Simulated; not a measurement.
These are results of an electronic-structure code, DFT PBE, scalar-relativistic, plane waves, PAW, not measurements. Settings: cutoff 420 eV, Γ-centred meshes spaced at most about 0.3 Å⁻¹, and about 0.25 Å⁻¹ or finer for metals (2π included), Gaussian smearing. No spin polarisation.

All energies are static (0 K, no zero-point motion).

Compare these two cells of Al₃Cu₂, each relaxed at this level.

A.

```
CELL_PARAMETERS angstrom
2.79083 0.00000 0.00000
-1.39541 2.41693 0.00000
0.00000 0.00000 21.22915
ATOMIC_POSITIONS crystal
Al 0.33333 0.66667 0.69188
Al 0.33333 0.66667 0.88593
Al 0.33333 0.66667 0.11407
Al 0.33333 0.66667 0.30812
Al 0.33333 0.66667 0.50000
Al 0.00000 0.00000 0.00000
Cu 0.00000 0.00000 0.59566
Cu 0.00000 0.00000 0.78739
Cu 0.00000 0.00000 0.21261
Cu 0.00000 0.00000 0.40434
```

B.

```
CELL_PARAMETERS angstrom
2.81392 0.00000 0.00000
-1.40696 2.43693 0.00000
0.00000 0.00000 20.96644
ATOMIC_POSITIONS crystal
Al 0.00000 0.00000 0.90337
Al 0.00000 0.00000 0.09663
Al 0.00000 0.00000 0.29088
Al 0.00000 0.00000 0.70912
Al 0.33333 0.66667 0.40243
Al 0.33333 0.66667 0.59757
Cu 0.00000 0.00000 0.50000
Cu 0.33333 0.66667 0.00000
Cu 0.33333 0.66667 0.19279
Cu 0.33333 0.66667 0.80722
```

Question: Which placement of the atoms is lower in energy, and by how much?

Answer: A is lower, by 23 meV/atom. The two share one framework of sites and differ in which element sits where. A has Al and Cu ordered on hcp sites, space group P-6m2 (No. 187), 14.3 Å³/atom and no gap on its mesh; B has Al and Cu ordered on hcp sites, space group P-6m2 (No. 187), 14.4 Å³/atom and no gap. Counting all near atoms (those within 1.25 times the shortest distance at each site), A and B both have Al 12, Cu 12. Both come from invented guesses. The lowest form computed isn't among them: it has space group P-3m1 (No. 164), 15.0 Å³/atom, is reached from a Materials Project cell and lies 77 meV/atom below the best shown.

For metals, differences of a few meV/atom aren't resolved.
